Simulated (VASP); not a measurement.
# K2S in VASP: one cell, several levels of theory

Aim: gap, levels, forces and stress of K2S built on the antifluorite prototype, under +2.5 % biaxial strain in x and y, free along z at fixed geometry. Runs: PBE, r2SCAN.

Code: VASP 6.6.1. PAW datasets, plane waves. Computed at 0 K without zero-point motion; spin polarisation is off.

### 1 Starting point

The cell comes from an earlier relaxation with r2SCAN in another program, then strained, with the atoms relaxed again.

Space group I4/mmm (No. 139), tetragonal; conventional cell a = 5.367 Å, c = 7.280 Å, 34.95 Å³ an atom. Near S stand 8 K at 3.24 Å; near K stand 4 S at 3.24 Å and 2 K at 3.64 Å.

The structure in full:

Space group I4/mmm (No. 139). a = 5.367 Å, b = 5.367 Å, c = 7.280 Å, α = 90.00°, β = 90.00°, γ = 90.00°
| atom | site | symmetry | x | y | z |
| --- | --- | --- | --- | --- | --- |
| S | 2a | 4/mmm | 0.0000 | 0.0000 | 0.0000 |
| K | 4d | -4m2 | 0.0000 | 0.5000 | 0.2500 |

### 2 Single point with PBE

The input, INCAR:

```
ENCUT = 520.000000
SIGMA = 0.020000
EDIFF = 1.00e-07
GGA = PE
PREC = Accurate
IBRION = -1
ISIF = 2
ISMEAR = -1
NBANDS = 19
NELM = 120
NSW = 0
LASPH = .TRUE.
LCHARG = .FALSE.
LWAVE = .FALSE.
LREAL = .FALSE.
```

The input, KPOINTS:

```
KPOINTS created by Atomic Simulation Environment
0
Gamma
6 6 6
0 0 0
```

The input, KPOINTS_OPT:

```
special points
7
Reciprocal
0.0000000000 0.0000000000 0.0000000000 1
0.5000000000 0.0000000000 0.5000000000 1
0.6250000000 0.2500000000 0.6250000000 1
0.3750000000 0.3750000000 0.7500000000 1
0.5000000000 0.5000000000 0.5000000000 1
0.5000000000 0.2500000000 0.7500000000 1
0.0000000000 0.5000000000 0.5000000000 1
```

The input, POSCAR:

```
S  K
 1.0000000000000000
     0.0000000000000000    3.7949555038999998    3.6400545432999998
     3.7949555038999998    0.0000000000000000    3.6400545432999998
     3.7949555038999998    3.7949555038999998    0.0000000000000000
 S   K
   1   2
Cartesian
  0.0000000000000000  0.0000000000000000  0.0000000000000000
  1.8974777519499999  1.8974777519499999  1.8200272716499997
  5.6924332558500010  5.6924332558500010  5.4600818149499997
```

Potentials: the recommended PBE PAW datasets, 24 valence electrons in the neutral cell.

Run with:

```
> mpirun -np 1 vasp_std
```

### 3 r2SCAN

The input, INCAR:

```
ENCUT = 520.000000
SIGMA = 0.010000
EDIFF = 1.00e-07
ALGO = Normal
METAGGA = R2SCAN
PREC = Accurate
IBRION = -1
ISIF = 2
ISMEAR = 0
NBANDS = 19
NELM = 120
NSW = 0
LASPH = .TRUE.
LCHARG = .FALSE.
LWAVE = .FALSE.
LREAL = .FALSE.
```

KPOINTS is that of step 2.

KPOINTS_OPT is that of step 2.

POSCAR is that of step 2.

What does the calculation give? Wanted: for each run, gap; pressure.

The runs gave:

| level | gap (eV) | pressure (GPa) |
| --- | --- | --- |
| PBE | 2.27 | -0.15 |
| r2SCAN | 2.65 | -0.62 |

The gap spans 2.27 eV (PBE) to 2.65 eV (r2SCAN).

Wall times with 3 atoms in the input: PBE single point, 35 s; r2SCAN single point, 1.9 min. They ran on one MPI rank of Intel Xeon 6975P-C. This isn't a like-for-like benchmark. The hosts were shared, so the times are rough.
